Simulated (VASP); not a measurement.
Wanted: the native input for a VASP 6.6.1 run.

```
Task                    : density of states
Functional              : LDA
Potentials or basis     : VASP PAW LDA potentials, release 64 (Sn_d, S)
Cutoff                  : 520 eV
k mesh                  : 9 × 9 × 5
Occupations             : gaussian, width 0.02 eV
Spin                    : no spin polarisation
k mesh for the DOS      : 14 × 14 × 8
Occupations for the DOS : tetrahedron
Further INCAR settings  : ALGO = Normal; EDIFF = 1e-07
```

The system is SnS.

```
CELL_PARAMETERS angstrom
1.85431 -2.65031 0.00000
1.85431 2.65031 0.00000
0.00000 0.00000 5.19418
ATOMIC_POSITIONS crystal
Sn 0.00000 0.00000 0.00000
S 0.50000 0.50000 0.50000
```

The cell was built by a generator and needn't be a form met in nature.

The input as run:

POSCAR

```
SnS
1.0
    1.8543095800     -2.6503085100      0.0000000000
    1.8543095800      2.6503085100      0.0000000000
    0.0000000000      0.0000000000      5.1941781200
Sn S
1 1
Direct
    0.0000000000      0.0000000000      0.0000000000
    0.5000000000      0.5000000000      0.5000000000
```

INCAR.step1

```
PREC     = Accurate       # precision mode
ENCUT    = 520            # plane-wave cutoff, eV
EDIFF    = 1E-7           # SCF threshold, eV
ISMEAR   = 0              # smearing method
SIGMA    = 0.02           # smearing width, eV
LREAL    = F              # projectors in reciprocal space
LASPH    = T              # aspherical terms in the spheres
NELM     = 100            # most SCF steps
ALGO     = Normal         # electronic algorithm
ISIF     = 2              # what is computed and relaxed
LWAVE    = F              # write WAVECAR
LCHARG   = T              # write CHGCAR
GGA      = CA             # functional
```

KPOINTS.step1

```
regular mesh
0
Gamma
  9 9 5
```

INCAR.step2

```
PREC     = Accurate       # precision mode
ENCUT    = 520            # plane-wave cutoff, eV
EDIFF    = 1E-7           # SCF threshold, eV
ISMEAR   = -5             # smearing method
SIGMA    = 0.02           # smearing width, eV
LREAL    = F              # projectors in reciprocal space
LASPH    = T              # aspherical terms in the spheres
NELM     = 100            # most SCF steps
ALGO     = Normal         # electronic algorithm
ISIF     = 2              # what is computed and relaxed
LWAVE    = F              # write WAVECAR
LCHARG   = F              # write CHGCAR
GGA      = CA             # functional
LORBIT   = 11             # projections on sites
NEDOS    = 2001           # points of the DOS
ICHARG   = 11             # starting density
```

KPOINTS.step2

```
regular mesh
0
Gamma
  14 14 8
```

Potentials or basis: VASP PAW LDA potentials, release 64 (Sn_d, S).

Launch:

```console
$ cat potpaw_LDA.64/Sn_d/POTCAR potpaw_LDA.64/S/POTCAR > POTCAR
$ cp INCAR.step1 INCAR
$ cp KPOINTS.step1 KPOINTS
$ mpirun -np 1 vasp_std > vasp.out
$ cp INCAR.step2 INCAR
$ cp KPOINTS.step2 KPOINTS
$ mpirun -np 1 vasp_std > vasp.out
```

Results of the run:

| Property | Result |
| --- | --- |
| Valence electrons inside the program's atomic spheres | Sn 12.02; S 3.53 |

Wall time 2.3 min on 1 thread of AMD EPYC 7R13 Processor (Zen 3), with other jobs on the host, peak memory 0.28 GiB.
